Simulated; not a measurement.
Input

```yaml
crystal:
  lattice:
    - [0.0, 3.1879028725, 3.1879028725]
    - [3.1879028725, 0.0, 3.1879028725]
    - [3.1879028725, 3.1879028725, 0.0]
  atoms:
    - { symbol: Ag, position: [0.125, 0.125, 0.125] }
    - { symbol: Ag, position: [0.875, 0.875, 0.875] }
hamiltonian:
  xc: blyp
  pseudopotentials:
    kind: paw
    paw:
      Ag: "pseudopotentials/Ag.paw"
basis:
  ecutwfc: 420
  fft_grid_basis: typed
kpoints:
  mp_grid: { grid: [14, 14, 14], shift: [0, 0, 0] }
magnetization:
  spin_polarized: false
scf:
  occupations: { method: fermi_dirac, width: 0.1 }
```

Terminal output

```
Engine: dft, aarch64-unknown-linux-gnu
Pseudopotentials: kind: paw
Pseudopotential: Ag, paw, valence charge 19, recommended cutoff 420 eV (normal) 
Functional definition: BLYP
  parameter beta = 0.0042
  parameter a = 0.04918
  parameter b = 0.132
  parameter c = 0.2533
  parameter d = 0.349
  exchange = b88_x(beta = beta)
  correlation = lyp_c(a = a, b = b, c = c, d = d)
Crystal: 2 atoms, lattice volume = 64.796 Å³
Basis set: ecut = 420 eV, 1243 PW (Γ), exchange–correlation on 64×64×64 points (8 copies of the dense FFT grid, shifted against one another)
Bands: 23, of which v1, the nominal top of the filled ones, is band 19 counted from 1 (18 counted from 0)
Symmetry: 48 space group operations
Space group: Fd-3m (ITA 227), of the structure as read, at distance tolerance 4.0e-5 Å
k-points: 104 of 2744
Non-local potential: Ag, projectors of the file, l = 0: 3, l = 1: 2, l = 2: 2, l = 3: 1
PAW form: soft (Blöchl's): semilocal exchange-correlation on the pseudo side does not see the compensation charge
PAW frozen core: Ag, regenerated for the run's functional, and the local potential with it (the file was generated under x = pbe(κ = 0.804, μ = 0.2195149727645171), c = pbe(β = 0.06672455060314922))
PAW one-centre angular grid: Ag, 590 points (default); XC on 64 Gauss nodes
Initial density: superposition of atomic densities (neutral atoms: chi_scale 0, normalization atom), corrected by the library's trained network
Initial wavefunctions: pseudopotential atomic-orbital guess
Functional: x = b88, c = lyp
SCF iter   1: F=—  HF=-15210.579034 eV  |F-HF|=—  |Δ(HF+E_count)|=         —  Δρ=2.59e-3  dr2=3.29e-3  ethr=1.77e-3  ⟨swp⟩=5.6  Hψ=9039  notcnv=0
SCF iter   2: F=—  HF=-15210.580363 eV  |F-HF|=—  |Δ(HF+E_count)|=   1.33e-3  Δρ=1.63e-3  dr2=1.97e-3  ethr=8.66e-6  ⟨swp⟩=2.1  Hψ=4264  notcnv=0
SCF iter   3: F=—  HF=-15210.580579 eV  |F-HF|=—  |Δ(HF+E_count)|=   2.16e-4  Δρ=5.52e-4  dr2=1.62e-4  ethr=5.19e-6  ⟨swp⟩=2.1  Hψ=3312  notcnv=0
SCF iter   4: F=—  HF=-15210.580648 eV  |F-HF|=—  |Δ(HF+E_count)|=   6.94e-5  Δρ=4.03e-4  dr2=9.76e-5  ethr=4.28e-7  ⟨swp⟩=2.0  Hψ=4261  notcnv=0
SCF iter   5: F=—  HF=-15210.580642 eV  |F-HF|=—  |Δ(HF+E_count)|=   6.46e-6  Δρ=7.21e-5  dr2=2.26e-6  ethr=2.57e-7  ⟨swp⟩=2.0  Hψ=3540  notcnv=0
SCF iter   6: F=-15210.580644 eV  HF=-15210.580644 eV  |F-HF|=2.56e-8  |Δ(HF+E_count)|=   1.60e-6  Δρ=5.44e-6  dr2=1.25e-8  ethr=2.63e-10  ⟨swp⟩=1.3  Hψ=6616  notcnv=0
SCF 1 converged in 6 iterations: F = -15210.580644 eV  dr2 = 1.25e-8
SCF converged after 6 iterations
Free energy (F): -15210.580644 eV
Harris-Foulkes:  -15210.580644 eV  (|F-HF|=2.56e-8)
Internal energy: -15210.562581 eV  (E = F + TS)
E sigma→0 (E₀):  -15210.571612 eV
Entropy (-TS):   -0.018063 eV (-9.031 meV/atom)
Fermi energy:    7.148044 eV
--- Per-component energies (eV) ---
  E_band       = -824.883288
  E_kinetic    = 1055.631097
  E_local      = -6897.686271  (includes V_loc(G=0)·N_el)
  E_nonlocal   = 157.392200
  E_hartree    = 3070.606191
  E_xc         = -363.088008
  E_vxc        = -459.650330  (∫ρ·V_xc dr)
  E_paw        = -7841.663743  (= ΣΔE_a)
  E_vpaw       = -821.785719  (= ΣTr[D̂ρ^β])
  E_aug_tail   = 0.000555  (compensation charges beyond the density's cutoff)
  E_ewald      = -4391.922003
  E_core_change = 0.167401  (= ΣΔE_core)
  E_smearing   = -0.018063  (= −TS)
  E_closure    = 0.000000  (closes the sum)
  Σ components = -15210.580644   (vs F -15210.580644, Δ=0.00e0)
```

Command:

```sh
dft run input.yaml --threads 2 --pin off --max-ram 5120MiB --backend cpu --events-out ev --progress --plain --runs-dir out
```

On 2 threads of Arm Neoverse V2 (shared host) this took about 2.2 s of wall time and 4.3 s of CPU time.
